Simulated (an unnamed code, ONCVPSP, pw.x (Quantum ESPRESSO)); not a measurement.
Pa: does the ONCV potential hold in the solid?

- Element: protactinium (Pa)
- Generator: ONCVPSP 4.0.1.1 (patched build)
- Type: optimised norm-conserving Vanderbilt (ONCV)
- Functional: PBE
- Relativity: scalar-relativistic
- Frozen core: [Xe] 4f14
- Valence charge: 23
- Reference configuration: 5d10 5f2 6s2 6p6 6d1 7s2
- Partial waves: 6s+7s: rc 2.85 bohr, ncon 5, nbas 9, qcut 4.5 1/bohr, 2 projectors; 6p: rc 2.35 bohr, ncon 4, nbas 8, qcut 5 1/bohr, 2 projectors, debl 3.3 Ha; 5d+6d: rc 1.75 bohr, ncon 3, nbas 7, qcut 9.3 1/bohr, 2 projectors; 5f: rc 1.75 bohr, ncon 3, nbas 8, qcut 11.1 1/bohr, 2 projectors, debl 2.7 Ha
- Local potential: polynomial inside 1.70 bohr (lpopt 3, dvloc0 0 Ha)
- Core correction: Teter function, fcfact 2.5, rcfact 1.55

Atomic tests: cutoffs needed: 40 Ha and 46 Ha (the cutoffs (Ha) at which the residual kinetic energy of the hardest occupied pseudo-wave falls to 1 and 0.1 mHa per electron); ghost test: no bound ghost flagged; GHOST(+) flagged for s at 54.2 eV; configuration tests: 2 of 4 tests not solved or not reliable.

Crystal test: fcc Pa in pw.x 7.5, no spin, 12³ k-points, Fermi–Dirac smearing 0.01 Ry, cutoffs 110/440 Ry. The reference is all-electron LAPW (unnamed code) with the same functional, mesh and smearing; V0 and B0 come from Birch–Murnaghan fits to the pressures at five volumes. Errors are pseudo minus all-electron; Δ is the rms difference of the E(V) curves that follow from these fits, minima aligned, over ±6 % about the mean V0. Mesh and smearing are coarse, so the numbers serve the comparison and aren't converged zero-temperature values; the lattice is a test structure that the element need not adopt.

```
V (Å³/atom)  P all-electron (GPa)  P pseudo (GPa)
     23.947                  6.09            6.39
     24.577                  3.20            3.46
     25.207                  0.66            0.87
     25.837                 -1.58           -1.40
     26.467                 -3.55           -3.41
```

All-electron: a0 = 4.665 Å (V0 = 25.38 Å³/atom), B0 = 92.7 GPa.

Pseudopotential: mean pressure error (GPa): +0.22; a0 (Å): 4.669; a0 error (%): +0.07; B0 error (%): +0.7; Δ (meV/atom): 1.1. Atomic configuration tests: 2 of 4 tests not solved or not reliable.

At the middle volume, how do free energy and pressure move when the wave cutoff is lowered (ecutrho kept at four times it)?

```tsv
cutoff (Ry)	shift of F (meV/atom)	shift of P (GPa)
50	+9380.4	-331.31
66	+492.7	-26.73
88	+7.5	-0.53
```

Input at the middle volume:

```
&control
  calculation='scf', prefix='x', pseudo_dir='./', outdir='./tmp', tstress=.true., disk_io='none'
/
&system
  ibrav=0, nat=1, ntyp=1, ecutwfc=110, ecutrho=440, nbnd=20,
  occupations='smearing', smearing='fd', degauss=0.01
/
&electrons
  conv_thr=1e-09, mixing_beta=0.4, electron_maxstep=70
/
ATOMIC_SPECIES
Pa 1.0 Pa.UPF
CELL_PARAMETERS angstrom
  0.00000000 2.32718221 2.32718221
  2.32718221 0.00000000 2.32718221
  2.32718221 2.32718221 0.00000000
ATOMIC_POSITIONS crystal
Pa 0.0000 0.0000 0.0000
K_POINTS automatic
12 12 12 0 0 0
```

```bash
pw.x < Pa.scf.in > Pa.scf.out
```

Lines of the output:

```
Message from routine setup:
     using ibrav=0 with symmetry is DISCOURAGED, use correct ibrav instead
     lattice parameter (alat)  =       6.2193  a.u.
     unit-cell volume          =     170.1053 (a.u.)^3
     number of electrons       =        23.00
     number of Kohn-Sham states=           20
     kinetic-energy cutoff     =     110.0000  Ry
     charge density cutoff     =     440.0000  Ry
     scf convergence threshold =      1.0E-09
     Exchange-correlation= PBE
     number of k points=    72  Fermi-Dirac smearing, width (Ry)=  0.0100
     iteration #  1     ecut=   110.00 Ry     beta= 0.40
     total energy              =    -410.32934000 Ry
     estimated scf accuracy    <       0.42588667 Ry
     iteration #  2     ecut=   110.00 Ry     beta= 0.40
     total energy              =    -410.40995154 Ry
     estimated scf accuracy    <       0.00249213 Ry
     iteration #  3     ecut=   110.00 Ry     beta= 0.40
     total energy              =    -410.40991357 Ry
     estimated scf accuracy    <       0.00084280 Ry
     iteration #  4     ecut=   110.00 Ry     beta= 0.40
     total energy              =    -410.41001353 Ry
     estimated scf accuracy    <       0.00017112 Ry
     iteration #  5     ecut=   110.00 Ry     beta= 0.40
     total energy              =    -410.41003718 Ry
     estimated scf accuracy    <       0.00000939 Ry
     iteration #  6     ecut=   110.00 Ry     beta= 0.40
     total energy              =    -410.41002965 Ry
     estimated scf accuracy    <       0.00001505 Ry
     iteration #  7     ecut=   110.00 Ry     beta= 0.40
     total energy              =    -410.41003358 Ry
     estimated scf accuracy    <       0.00000229 Ry
     iteration #  8     ecut=   110.00 Ry     beta= 0.40
     total energy              =    -410.41003438 Ry
     estimated scf accuracy    <       0.00000090 Ry
     iteration #  9     ecut=   110.00 Ry     beta= 0.40
     total energy              =    -410.41003450 Ry
     estimated scf accuracy    <       0.00000002 Ry
     iteration # 10     ecut=   110.00 Ry     beta= 0.40
     total energy              =    -410.41003450 Ry
     estimated scf accuracy    <          6.7E-09 Ry
     iteration # 11     ecut=   110.00 Ry     beta= 0.40
     the Fermi energy is    23.5373 ev
!    total energy              =    -410.41003450 Ry
     estimated scf accuracy    <          7.1E-11 Ry
     smearing contrib. (-TS)   =      -0.00818739 Ry
     The total energy is F=E-TS. E is the sum of the following terms:
     one-electron contribution =    -163.28347605 Ry
     hartree contribution      =      83.39496043 Ry
     xc contribution           =     -54.75877559 Ry
     ewald contribution        =    -275.75455589 Ry
     convergence has been achieved in  11 iterations
          total   stress  (Ry/bohr**3)                   (kbar)     P=        8.74
     Message from routine punch:
     Nothing written, as per user request (disk_io='none')
```

The run at the middle volume (72 k-points, 11 iterations) took about 3.5 min on one core of a shared host (Neoverse-N1, 64 threads, 124 GiB, load 54).
